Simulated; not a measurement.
## Polymorphs of Mg₃NiS₄

Theory: DFT PBE, scalar-relativistic, plane waves, PAW. Settings: cutoff 420 eV, Γ-centred meshes spaced at most about 0.3 Å⁻¹, and about 0.25 Å⁻¹ or finer for metals (2π included), Gaussian smearing. Spin is collinear in cells that carry moments; the others ran without spin or lost their moments.

The zero of energy is the elements' standard structures at the same level; no fitted shifts are applied.

All energies are static (0 K, no zero-point motion). Only the structures computed here compete, so a lower one can exist. The k mesh leaves some 4 meV/atom of noise in the energy of each metallic cell. No Hubbard U is applied to the 3d shell of Ni. The reference form of S is held partly by dispersion forces, which this level lacks. Another magnetic order may lie lower.

Invented guesses were relaxed alike, and ends that match in structure, energy and magnetic state were merged. ΔE counts from the first row. Coordination counts S atoms around Mg and Ni (those within 1.25 times the shortest such distance or 1.15 times the sum of covalent radii). The ends were matched against large subsets of the Crystallography Open Database and the Materials Project, so a missing match doesn't prove that a structure is unreported.

| # | reached from | type and space group | atoms | Å³/atom | coordination | ΔE (meV/atom) | gap on mesh (eV) | moments | in databases | checks |
| --- | --- | --- | --- | --- | --- | --- | --- | --- | --- | --- |
| 1 | Mg and Ni ordered on rock salt sites | P4/mmm (No. 123) | 8 | 16.7 | Mg 6, Ni 6 | 0 | 0.00 | none | no match | imaginary modes on a 2×2×1 q mesh (to 129i cm⁻¹) |
| 2 | Mg and Ni ordered on zinc blende sites | P-43m (No. 215) | 8 | 21.7 | Mg 4, Ni 4 | 38 | 0.00 | parallel, 1.3 μB | no match | - |
| 3 | Mg and Ni ordered on zinc blende sites | I-42m (No. 121) | 8 | 21.8 | Mg 4, Ni 4 | 41 | 0.00 | parallel, 1.3 μB | no match | - |

The lowest: Space group P4/mmm (No. 123), tetragonal, a = 3.637 Å, c = 10.115 Å. Mg on a site of symmetry 4mm is surrounded by 6 S at 2.45–2.61 Å; Mg on a site of symmetry 4/mmm has 6 S at 2.57–2.69 Å; Ni has 2 S at 2.36 Å and 4 S at 2.57 Å; S on a site of symmetry 4/mmm has 2 Mg at 2.45 Å and 4 Ni at 2.57 Å; S on a site of symmetry 4mm is surrounded by 1 Ni at 2.36 Å and 5 Mg at 2.57–2.69 Å; 1 more site not described. Its energy over the elements is −1.07 eV/atom. A negative formation energy is needed for stability but isn't enough: competing phases decide. An observed structure of this formula, if there is one, may be missing.

```yaml
crystal:
  lattice:
    - [3.63701, 0.00000, 0.00000]
    - [0.00000, 3.63701, 0.00000]
    - [0.00000, 0.00000, 10.11530]
  atoms:
    - { symbol: Mg, position: [0.00000, 0.00000, 0.75805] }
    - { symbol: Mg, position: [0.00000, 0.00000, 0.24195] }
    - { symbol: Mg, position: [0.50000, 0.50000, 0.50000] }
    - { symbol: Ni, position: [0.50000, 0.50000, 0.00000] }
    - { symbol: S, position: [0.00000, 0.00000, 0.00000] }
    - { symbol: S, position: [0.50000, 0.50000, 0.23361] }
    - { symbol: S, position: [0.00000, 0.00000, 0.50000] }
    - { symbol: S, position: [0.50000, 0.50000, 0.76639] }
```

The second: Space group P-43m (No. 215), cubic, a = 5.581 Å. Mg is surrounded by 4 S at 2.46 Å; around Ni lie 4 S at 2.30 Å; S has 1 Ni at 2.30 Å and 3 Mg at 2.46 Å. Counting S atoms around Mg and Ni, the first has Mg 6, Ni 6 and the second has Mg 4, Ni 4. Cells relaxed within their symmetry can be saddle points. Some types were kept out of the candidates beforehand, so the set may lack a known form.

The rock-salt-derived arrangement lies below both zinc-blende-derived ones, whose mutual order is not resolved. The preference is chemically reasonable: MgS itself adopts rock salt, and octahedral coordination suits d⁸ Ni²⁺, so six longer contacts in a denser lattice outweigh four shorter ones. The Ni site fits poorly, however. The Mg-rich framework holds its four in-plane S neighbours at 2.57 Å, long for Ni–S, while the axial pair relaxes inward to 2.36 Å. The imaginary modes probably reflect this mismatch, and the P4/mmm cell is best read as the parent of a distorted structure that would lie lower still.

The absent moment is no proof of low-spin Ni: octahedral d⁸ normally carries two unpaired electrons, and without spin splitting its half-filled e_g states readily give a metal. The zero gap is therefore weak evidence for metallic behaviour, since local exchange and correlation could open one. In the tetrahedral cells, the partly filled t₂ shell, mixed with S 3p, is consistent with both the moment and the missing gap.
